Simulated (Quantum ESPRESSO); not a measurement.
# GePd (Pm-3m) in Quantum ESPRESSO: further runs

Runs on GePd. Level: PBE. Tasks: phonons.

Everything below comes from runs of Quantum ESPRESSO 7.5. Logs are shortened: lines on timing, memory, paths and dates and some standing lists are left out, and cuts for length are marked.

**1. The structure**

The structure is cubic, space group Pm-3m (No. 221). Conventional cell: a = 3.172 Å, b = 3.172 Å, c = 3.172 Å, α = 90.00°, β = 90.00°, γ = 90.00°. Ge (site symmetry m-3m) is surrounded by 8 Pd at 2.75 Å. Around Pd (site symmetry m-3m) lie 8 Ge at 2.75 Å.

The cell was built by a generator and needn't be a form met in nature.

**2. Phonons, PBE**

Contents of pw.in:

```
&CONTROL
  calculation = 'scf'
  prefix = 'pwscf'
  outdir = './tmp'
  pseudo_dir = './pseudo'
  tprnfor = .true.
  tstress = .true.
  disk_io = 'low'
/
&SYSTEM
  ibrav = 0
  nat = 2
  ntyp = 2
  ecutwfc = 82
  nbnd = 24
  occupations = 'smearing'
  smearing = 'mv'
  degauss = 0.01469973
/
&ELECTRONS
  conv_thr = 4d-10
  electron_maxstep = 120
  mixing_beta = 0.5
/
ATOMIC_SPECIES
Ge    72.6300 Ge.upf
Pd   106.4200 Pd.upf
CELL_PARAMETERS angstrom
   3.1716700000    0.0000000000    0.0000000000
   0.0000000000    3.1716700000    0.0000000000
   0.0000000000    0.0000000000    3.1716700000
ATOMIC_POSITIONS angstrom
Ge     0.0000000000    0.0000000000    0.0000000000
Pd     1.5858350000    1.5858350000    1.5858350000
K_POINTS automatic
7 7 7 0 0 0
```

Contents of relax.in:

```
&CONTROL
  calculation = 'vc-relax'
  prefix = 'pwscf'
  outdir = './tmp'
  pseudo_dir = './pseudo'
  tprnfor = .true.
  tstress = .true.
  disk_io = 'low'
  nstep = 40
  forc_conv_thr = 0.0001
  etot_conv_thr = 1d-06
/
&SYSTEM
  ibrav = 0
  nat = 2
  ntyp = 2
  ecutwfc = 82
  nbnd = 24
  occupations = 'smearing'
  smearing = 'mv'
  degauss = 0.01469973
/
&ELECTRONS
  conv_thr = 4d-10
  electron_maxstep = 120
  mixing_beta = 0.5
/
&IONS
  ion_dynamics = 'bfgs'
/
&CELL
  cell_dynamics = 'bfgs'
  press = 0
  press_conv_thr = 0.2
/
ATOMIC_SPECIES
Ge    72.6300 Ge.upf
Pd   106.4200 Pd.upf
CELL_PARAMETERS angstrom
   3.1716700000    0.0000000000    0.0000000000
   0.0000000000    3.1716700000    0.0000000000
   0.0000000000    0.0000000000    3.1716700000
ATOMIC_POSITIONS angstrom
Ge     0.0000000000    0.0000000000    0.0000000000
Pd     1.5858350000    1.5858350000    1.5858350000
K_POINTS automatic
7 7 7 0 0 0
```

Contents of scf2.in:

```
&CONTROL
  calculation = 'scf'
  prefix = 'pwscf'
  outdir = './tmp'
  pseudo_dir = './pseudo'
  tprnfor = .true.
  tstress = .true.
  disk_io = 'low'
/
&SYSTEM
  ibrav = 0
  nat = 2
  ntyp = 2
  ecutwfc = 82
  nbnd = 24
  occupations = 'smearing'
  smearing = 'mv'
  degauss = 0.01469973
/
&ELECTRONS
  conv_thr = 1d-13
  electron_maxstep = 120
  mixing_beta = 0.5
  startingpot = 'file'
  startingwfc = 'file'
/
ATOMIC_SPECIES
Ge    72.6300 Ge.upf
Pd   106.4200 Pd.upf
CELL_PARAMETERS angstrom
   3.1769283557    0.0000000000    0.0000000000
   0.0000000000    3.1769283557    0.0000000000
   0.0000000000    0.0000000000    3.1769283557
ATOMIC_POSITIONS angstrom
Ge     0.0000000000    0.0000000000    0.0000000000
Pd     1.5884641778    1.5884641778    1.5884641778
K_POINTS automatic
7 7 7 0 0 0
```

Contents of ph.in:

```
phonons of GePd
&INPUTPH
  prefix = 'pwscf'
  outdir = './tmp'
  tr2_ph = 1d-18
  fildyn = 'dyn'
  niter_ph = 90
  alpha_mix(1) = 0.4
/
0.0000000000 0.0000000000 0.0000000000
```

Contents of dynmat.in:

```
&INPUT
  fildyn = 'dyn'
  asr = 'crystal'
  filout = 'dynmat.disp'
  fileig = 'dynmat.eig'
/
```

Potentials or basis: unnamed-code NC SR PBE.

On the command line:

```sh
$ OMP_NUM_THREADS=1 pw.x -in pw.in > pw.out
$ OMP_NUM_THREADS=1 pw.x -in relax.in > relax.out
$ OMP_NUM_THREADS=1 pw.x -in scf2.in > scf2.out
$ OMP_NUM_THREADS=1 ph.x -in ph.in > ph.out
$ OMP_NUM_THREADS=1 dynmat.x -in dynmat.in > dynmat.out
```

pw.out:

```text
[... set-up lines left out ...]
     Self-consistent Calculation

     iteration #  1     ecut=    82.00 Ry     beta= 0.50
     Davidson diagonalization with overlap
     ethr =  1.00E-02,  avg # of iterations =  4.5

     total energy              =    -449.16147804 Ry
     estimated scf accuracy    <       0.84398298 Ry

     iteration #  2     ecut=    82.00 Ry     beta= 0.50
     Davidson diagonalization with overlap
     ethr =  2.64E-03,  avg # of iterations =  2.0

     total energy              =    -449.44707968 Ry
     estimated scf accuracy    <       1.01958238 Ry

     iteration #  3     ecut=    82.00 Ry     beta= 0.50
     Davidson diagonalization with overlap
     ethr =  2.64E-03,  avg # of iterations =  1.9

     total energy              =    -449.56801110 Ry
     estimated scf accuracy    <       0.01856335 Ry

     iteration #  4     ecut=    82.00 Ry     beta= 0.50
     Davidson diagonalization with overlap
     ethr =  5.80E-05,  avg # of iterations =  3.0

     total energy              =    -449.57335340 Ry
     estimated scf accuracy    <       0.00601486 Ry

     iteration #  5     ecut=    82.00 Ry     beta= 0.50
     Davidson diagonalization with overlap
     ethr =  1.88E-05,  avg # of iterations =  1.9

     total energy              =    -449.57452983 Ry
     estimated scf accuracy    <       0.00011165 Ry

     iteration #  6     ecut=    82.00 Ry     beta= 0.50
     Davidson diagonalization with overlap
     ethr =  3.49E-07,  avg # of iterations =  3.6

     total energy              =    -449.57452854 Ry
     estimated scf accuracy    <       0.00002428 Ry

     iteration #  7     ecut=    82.00 Ry     beta= 0.50
     Davidson diagonalization with overlap
     ethr =  7.59E-08,  avg # of iterations =  2.0

     total energy              =    -449.57453493 Ry
     estimated scf accuracy    <       0.00000639 Ry

     iteration #  8     ecut=    82.00 Ry     beta= 0.50
     Davidson diagonalization with overlap
     ethr =  2.00E-08,  avg # of iterations =  1.1

     total energy              =    -449.57453604 Ry
     estimated scf accuracy    <       0.00000002 Ry

     iteration #  9     ecut=    82.00 Ry     beta= 0.50
     Davidson diagonalization with overlap
     ethr =  7.10E-11,  avg # of iterations =  3.5

     total energy              =    -449.57453604 Ry
     estimated scf accuracy    <       0.00000003 Ry

     iteration # 10     ecut=    82.00 Ry     beta= 0.50
     Davidson diagonalization with overlap
     ethr =  7.10E-11,  avg # of iterations =  1.9

     total energy              =    -449.57453605 Ry
     estimated scf accuracy    <          2.8E-09 Ry

     iteration # 11     ecut=    82.00 Ry     beta= 0.50
     Davidson diagonalization with overlap
     ethr =  8.76E-12,  avg # of iterations =  1.3

     End of self-consistent calculation

          k = 0.0000 0.0000 0.0000 (  2721 PWs)   bands (ev):

   -67.6789 -33.4122 -33.4122 -33.4122  -7.9086  -7.9086  -7.8559  -7.8559
    -7.8559   4.8960  12.7007  12.7007  14.6102  14.6102  14.6102  19.2235
    19.2235  19.2235  23.2689  26.2947  26.2947  34.9816  34.9816  36.2234

          k = 0.0000 0.0000 0.1429 (  2689 PWs)   bands (ev):

   -67.6785 -33.4209 -33.4115 -33.4115  -7.9078  -7.8983  -7.8585  -7.8585
    -7.8554   5.1980  12.6762  12.7598  14.3186  14.3186  14.6233  17.5508
    19.8305  19.8305  24.1992  26.0491  27.9004  33.0170  33.0170  34.2411

          k = 0.0000 0.0000 0.2857 (  2709 PWs)   bands (ev):

   -67.6774 -33.4406 -33.4099 -33.4099  -7.9060  -7.8754  -7.8645  -7.8645
    -7.8542   6.0623  11.9946  12.8978  13.7988  13.7988  14.6529  15.9624
    21.2791  21.2791  24.8266  25.4892  29.8422  29.8422  30.4425  32.8318

          k = 0.0000 0.0000 0.4286 (  2726 PWs)   bands (ev):

   -67.6766 -33.4563 -33.4087 -33.4087  -7.9046  -7.8692  -7.8692  -7.8570
    -7.8533   7.2308  10.4521  13.0141  13.4614  13.4614  14.6768  15.7974
    22.9163  22.9163  25.0375  25.3458  27.3662  27.3662  28.6062  32.8473

          k = 0.0000 0.1429 0.1429 (  2710 PWs)   bands (ev):

   -67.6780 -33.4204 -33.4200 -33.4108  -7.9024  -7.8928  -7.8616  -7.8590
    -7.8574   5.4898  12.7439  12.7738  13.9874  14.2428  14.4858  17.9842
    18.1932  20.3392  25.0705  27.4260  28.1357  30.2110  32.5380  33.6062

          k = 0.0000 0.1429 0.2857 (  2704 PWs)   bands (ev):

   -67.6770 -33.4398 -33.4185 -33.4092  -7.8992  -7.8715  -7.8684  -7.8647
    -7.8573   6.3167  12.1184  12.9419  13.6386  13.8527  14.4854  16.2512
    19.2527  21.5656  25.2257  27.2184  27.8004  29.9487  31.2857  32.6163

          k = 0.0000 0.1429 0.4286 (  2712 PWs)   bands (ev):

   -67.6762 -33.4554 -33.4172 -33.4079  -7.8977  -7.8739  -7.8697  -7.8569
    -7.8534   7.3961  10.7430  13.1209  13.4300  13.5547  14.5283  15.8079
    20.5205  22.8722  24.4530  25.6441  27.8571  28.1092  30.2391  34.0817

          k = 0.0000 0.2857 0.2857 (  2694 PWs)   bands (ev):

   -67.6760 -33.4382 -33.4376 -33.4076  -7.8897  -7.8774  -7.8660  -7.8636
    -7.8570   7.0101  12.1056  13.0029  13.5678  13.9125  14.2153  16.5753
    17.3434  22.1888  23.6966  26.3061  29.8335  30.6810  31.4757  32.3370

          k = 0.0000 0.2857 0.4286 (  2694 PWs)   bands (ev):

   -67.6751 -33.4534 -33.4364 -33.4063  -7.8861  -7.8845  -7.8707  -7.8649
    -7.8413   7.8079  11.5271  13.2319  13.5239  13.7751  14.2200  15.7761
    18.0291  21.6267  22.6891  26.5677  29.2642  29.7698  31.3938  33.5373

          k = 0.0000 0.4286 0.4286 (  2692 PWs)   bands (ev):

   -67.6743 -33.4518 -33.4517 -33.4050  -7.8929  -7.8805  -7.8717  -7.8712
    -7.8280   8.1940  12.4344  13.2993  13.5838  13.9512  14.0070  15.5142
    16.7985  19.7592  22.4775  27.8508  28.9950  30.7824  31.1156  32.9056

          k = 0.1429 0.1429 0.1429 (  2701 PWs)   bands (ev):

   -67.6776 -33.4198 -33.4193 -33.4193  -7.8922  -7.8922  -7.8617  -7.8617
    -7.8606   5.7715  12.8245  12.8245  13.8573  14.1668  14.1668  18.1333
    18.7680  18.7680  26.9254  28.0405  28.0405  29.9398  30.7588  30.7588

          k = 0.1429 0.1429 0.2857 (  2703 PWs)   bands (ev):

   -67.6765 -33.4389 -33.4179 -33.4177  -7.8908  -7.8694  -7.8689  -7.8678
    -7.8608   6.5639  12.2864  12.9319  13.6349  13.7916  14.2661  16.5665
    19.1271  20.0428  26.2375  27.2891  28.3310  28.7262  30.9696  32.1997

          k = 0.1429 0.1429 0.4286 (  2701 PWs)   bands (ev):

   -67.6757 -33.4545 -33.4166 -33.4164  -7.8897  -7.8754  -7.8727  -7.8604
    -7.8508   7.5701  11.0186  12.9794  13.3443  13.9629  14.3589  15.8793
    19.9759  21.3244  24.3513  25.6984  28.0067  28.3128  32.2427  34.0433

          k = 0.1429 0.2857 0.2857 (  2707 PWs)   bands (ev):

   -67.6755 -33.4374 -33.4368 -33.4161  -7.8793  -7.8770  -7.8689  -7.8676
    -7.8567   7.2378  12.3192  12.8017  13.6354  13.8771  14.1241  17.1691
    17.1970  20.4354  23.9199  27.1902  28.4114  29.0481  32.3710  32.8411

          k = 0.1429 0.2857 0.4286 (  2702 PWs)   bands (ev):

   -67.6747 -33.4525 -33.4356 -33.4148  -7.8841  -7.8760  -7.8740  -7.8682
    -7.8407   8.0134  11.6928  12.6774  13.5858  14.1744  14.4336  15.9951
    17.7731  21.2138  21.9762  26.0245  27.6072  30.4080  32.5548  34.3262

          k = 0.1429 0.4286 0.4286 (  2692 PWs)   bands (ev):

   -67.6739 -33.4510 -33.4508 -33.4135  -7.8917  -7.8746  -7.8743  -7.8699
    -7.8278   8.4456  12.2567  12.5471  13.4641  14.7526  14.7719  15.8393
    16.3368  19.9013  21.5169  26.6108  27.0364  30.7206  31.8938  35.1154

          k = 0.2857 0.2857 0.2857 (  2704 PWs)   bands (ev):

   -67.6745 -33.4357 -33.4351 -33.4351  -7.8779  -7.8752  -7.8752  -7.8559
    -7.8559   7.8576  12.3809  12.3809  14.0176  14.0965  14.0965  16.5875
    18.5079  18.5079  23.7641  25.5276  25.5276  31.8240  32.8984  32.8984

          k = 0.2857 0.2857 0.4286 (  2706 PWs)   bands (ev):

   -67.6737 -33.4506 -33.4340 -33.4337  -7.8844  -7.8803  -7.8754  -7.8554
    -7.8373   8.5663  11.8578  12.0872  14.1308  14.2876  15.0326  16.0350
    17.2666  20.0997  22.5911  23.1629  25.7725  30.3730  33.5465  35.4384

          k = 0.2857 0.4286 0.4286 (  2689 PWs)   bands (ev):

   -67.6729 -33.4491 -33.4490 -33.4324  -7.8890  -7.8812  -7.8810  -7.8460
    -7.8273   9.1695  11.7474  11.8086  14.2835  14.7487  15.0985  16.1621
    17.2006  19.9911  20.8244  23.8120  24.1754  28.0465  35.3436  38.4342

          k = 0.4286 0.4286 0.4286 (  2695 PWs)   bands (ev):

   -67.6720 -33.4477 -33.4476 -33.4476  -7.8874  -7.8862  -7.8862  -7.8269
    -7.8269  10.1411  11.4162  11.4162  13.2336  15.1736  15.1736  17.5672
    19.1635  19.1635  21.5125  21.5125  21.8175  25.4782  39.8447  39.8447

     the Fermi energy is    17.1456 ev

!    total energy              =    -449.57453605 Ry
     estimated scf accuracy    <          7.6E-11 Ry
     smearing contrib. (-TS)   =      -0.00101670 Ry
     internal energy E=F+TS    =    -449.57351935 Ry

     The total energy is F=E-TS. E is the sum of the following terms:
     one-electron contribution =    -146.91951442 Ry
     hartree contribution      =      96.99662870 Ry
     xc contribution           =     -86.05374883 Ry
     ewald contribution        =    -313.59688480 Ry

     convergence has been achieved in  11 iterations

     Forces acting on atoms (cartesian axes, Ry/au):

     atom    1 type  1   force =     0.00000000    0.00000000    0.00000000
     atom    2 type  2   force =     0.00000000    0.00000000    0.00000000

     Total force =     0.000000     Total SCF correction =     0.000000

     Computing stress (Cartesian axis) and pressure

          total   stress  (Ry/bohr**3)                   (kbar)     P=        6.08
   0.00004132   0.00000000   0.00000000            6.08        0.00        0.00
   0.00000000   0.00004132   0.00000000            0.00        6.08        0.00
   0.00000000   0.00000000   0.00004132            0.00        0.00        6.08

=------------------------------------------------------------------------------=
   JOB DONE.
=------------------------------------------------------------------------------=
```

Run time: 6.6 min. Hardware: 1 thread of Arm Neoverse V1, shared host; peak memory 0.08 GiB.

Results:

* Free energy: -6116.7735 eV
* Relaxed volume: 16.03 Å³/atom
* Relaxed cell: a = 3.177 Å, b = 3.177 Å, c = 3.177 Å, α = 90.00°, β = 90.00°, γ = 90.00°
* Space group after relaxing (to 0.05 Å): Pm-3m (No. 221)
* Pressure after relaxing: 0.0 GPa
* Band gap on the k mesh: none (metal or under the smearing width)
* Highest phonon frequency at Γ: 97 cm⁻¹

The path:
```tsv
step	energy change (eV)	largest force (eV/Å)	pressure (GPa)	volume (Å³)
1	0.0000	0.0000	0.61	31.91
2	-0.0003	0.0000	0.23	32.00
3	-0.0003	0.0000	0.01	32.06
4	-0.0003	0.0000	0.00	32.06
```

Final structure:
```xyz
2
Lattice="3.1769 0.0000 0.0000 0.0000 3.1769 0.0000 0.0000 0.0000 3.1769" Properties=species:S:1:pos:R:3 pbc="T T T"
Ge    0.0000    0.0000    0.0000
Pd    1.5885    1.5885    1.5885
```

Levels at points of the mesh, in eV from the Fermi level:
| k point | band 13 | band 14 | band 15 | band 16 | band 17 | band 18 | band 19 | band 20 |
| --- | --- | --- | --- | --- | --- | --- | --- | --- |
| (0.00, 0.00, 0.00) | -2.52 | -2.52 | -2.52 | 2.08 | 2.08 | 2.08 | 6.07 | 9.13 |

Phonon frequencies in cm⁻¹ (negative: imaginary):
```
              q point     frequencies
(0.000, 0.000, 0.000)  4 4 4 97 97 97
```

Optical modes at Γ, degenerate ones joined:
```csv
cm⁻¹,components,symmetry,active in
97,3,T1u,IR
```

Caveat: the mesh is thin for the phonons of a metal.

[end of part 1 of 3]
